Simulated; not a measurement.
Theory: DFT PBE, scalar-relativistic, plane waves, PAW. Settings: cutoff 420 eV, Γ-centred meshes spaced at most about 0.3 Å⁻¹, and about 0.25 Å⁻¹ or finer for metals (2π included), Gaussian smearing. Collinear spin in cells that started with moments and kept them past the coarse steps, no spin elsewhere.

These are static total energies at zero pressure.

Compare these two cells of Ti4NO3, each relaxed at this level.

A. (site moments under 0.1 μB)

```
CELL_PARAMETERS angstrom
2.84950 0.00000 0.00000
-1.42475 2.46774 0.00000
0.00000 0.00000 11.15124
ATOMIC_POSITIONS crystal
Ti 0.66667 0.33333 0.62632
Ti 0.66667 0.33333 0.37368
Ti 0.66667 0.33333 0.88097
Ti 0.66667 0.33333 0.11903
N 0.00000 0.00000 0.00000
O 0.00000 0.00000 0.75036
O 0.00000 0.00000 0.24964
O 0.00000 0.00000 0.50000
```

B. (site moments under 0.1 μB)

```
CELL_PARAMETERS angstrom
3.02021 0.00000 0.00000
0.00000 3.02021 0.00000
0.00000 0.00000 8.56944
ATOMIC_POSITIONS crystal
Ti 0.00000 0.00000 0.75985
Ti 0.50000 0.50000 0.00000
Ti 0.00000 0.00000 0.24015
Ti 0.50000 0.50000 0.50000
N 0.00000 0.00000 0.00000
O 0.50000 0.50000 0.25066
O 0.00000 0.00000 0.50000
O 0.50000 0.50000 0.74934
```

Problem. Which form is favoured at zero pressure, and by what margin per atom?

Solution. A is lower, by 47 meV/atom. A has N and O ordered on tungsten carbide sites, space group P-6m2 (No. 187), 9.8 Å³/atom and no gap on its mesh; B has N and O ordered on rock salt sites, space group P4/mmm (No. 123), 9.8 Å³/atom and no gap. Counting N or O atoms around Ti (for each partner element, those within 1.25 times its shortest distance or 1.15 times the sum of covalent radii, where it is the nearest in units of that sum or under 1.3), A and B both have Ti 6. Both come from invented guesses.

Cells relaxed within their symmetry can be saddle points.

Cost: of two of the runs behind this (PBE cell relaxation; inputs of 8 atoms), the shorter took 3.7 min of wall time and the longer 6.3 min, on one thread of Intel Xeon 6975P-C (Granite Rapids). Launch command: `dft run input.yaml --threads 1 --pin off --max-ram 2560MiB --backend cpu --events-out ev --progress --plain --runs-dir out`. The hosts were shared, and the program was a development build.
